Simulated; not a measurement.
## Formation energy of LuHg

```yaml
crystal:
  lattice:
    - [3.65313, 0.00000, 0.00000]
    - [0.00000, 3.65313, 0.00000]
    - [0.00000, 0.00000, 3.65313]
  atoms:
    - { symbol: Lu, position: [0.50000, 0.50000, 0.50000] }
    - { symbol: Hg, position: [0.00000, 0.00000, 0.00000] }
```

The cell comes from a relaxation on PAW files under the same functional, begun from a database entry that needn't be the ground state.

All numbers are PBE results (scalar-relativistic) from the program, with a Γ-centred 11×11×11 k mesh, Fermi–Dirac smearing of 0.05 eV, no spin polarisation. Methods: LAPW: all electrons, basis error target 0.5 meV/atom; PAW: frozen-core files, cutoff 420 eV; crystal datasets: all electrons, by PAW datasets that the program makes for each cell.

The elements are taken as Hg alpha-Hg, Lu hcp, each relaxed on PAW files under the same functional and computed by the same method as the compound; zero-point and thermal terms are left out.

Spin–orbit coupling is left out, which matters for the heavy atoms.

Question: What is the formation energy by LAPW, and how far do the other methods lie from it?

Answer: -0.450 eV/atom; PAW +0.5 meV/atom; crystal datasets 0.0 meV/atom. The compound is bound against these elements; other compounds of the system weren't compared.

Question: Give the LAPW value for one formula unit in kJ/mol.

Answer: -0.450 eV/atom × 2 atoms × 96.485 kJ/(mol·eV) = -86.8 kJ/mol, at zero temperature and without zero-point motion.

Run times: 3 timed runs behind this (inputs of 2 atoms) took 9.3 to 39 s of wall time each, on one thread of Intel Xeon Platinum 8259CL (Skylake/Cascade Lake). Launch command: `dft run input.yaml --threads 1 --pin off --max-ram 2048MiB --backend cpu --events-out ev --progress --plain --runs-dir out`. The hosts were shared with other jobs. The program was a development build.
